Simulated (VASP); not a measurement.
The system is DyTe.

```
Dy Te
1.0
     3.69341    0.00000    0.00000
     0.00000    3.69341    0.00000
     0.00000    0.00000    3.69341
Dy Te
1 1
Direct
  0.00000 0.00000 0.00000
  0.50000 0.50000 0.50000
```

The cell comes from a database or a generator and needn't be the stable form of this composition.

Base run:

- Program: VASP 6.6.1
- Functional: PBEsol
- Potentials or basis: VASP PAW PBE potentials, release 64 (Dy, Te)
- Cutoff: 520 eV
- k mesh: 5 × 5 × 5
- Occupations: gaussian, width 0.05 eV
- Spin: collinear spin, ferromagnetic start
- Starting moments: [5.0, 0.0] μB
- Hubbard terms: Dy f U = 8 eV

Its results: band gap on the k mesh none (metal or under the smearing width); pressure 8.7 GPa; net moment 4.27 μB per cell; site moments Dy +4.13; Te -0.01 μB.

**Question.** After a change of settings the same cell gave: band gap on the k mesh none (metal or under the smearing width); pressure 6.7 GPa; net moment 0.18 μB per cell; site moments Dy +0.18; Te -0.03 μB. Which change was it?
A. spin from collinear spin, ferromagnetic start to collinear spin, zero start; moments at the start from [5.0, 0.0] to [0.0, 0.0]
B. functional from PBEsol to PBE; hubbard terms from Dy f U = 8 eV to Dy f U = 4 eV
C. hubbard terms from Dy f U = 8 eV to Dy f U = 7 eV; further incar settings from ALGO = Normal; EDIFF = 1e-06; NBANDS = 24 to ALGO = Normal; EDIFF = 1e-06

**Answer.** A.

Caveats: the magnetic or orbital state may not be the lowest; the PAW data sets were made with another functional, which shifts forces and pressure a little; spin-orbit coupling is left out, which moves the levels of the heavy elements.

Not every run made on this cell is shown here.

Wall-clock times with 2 atoms in the input: PBE+U single point, 60 s; PBEsol+U single point (3 runs), 49 to 95 s each. They ran on one MPI rank of Intel Xeon Platinum 8259CL (Skylake/Cascade Lake). Launch command: `mpirun -np 1 vasp_std > vasp.out`. Each time covers all that its run computed. The hosts were shared, so the times are rough.
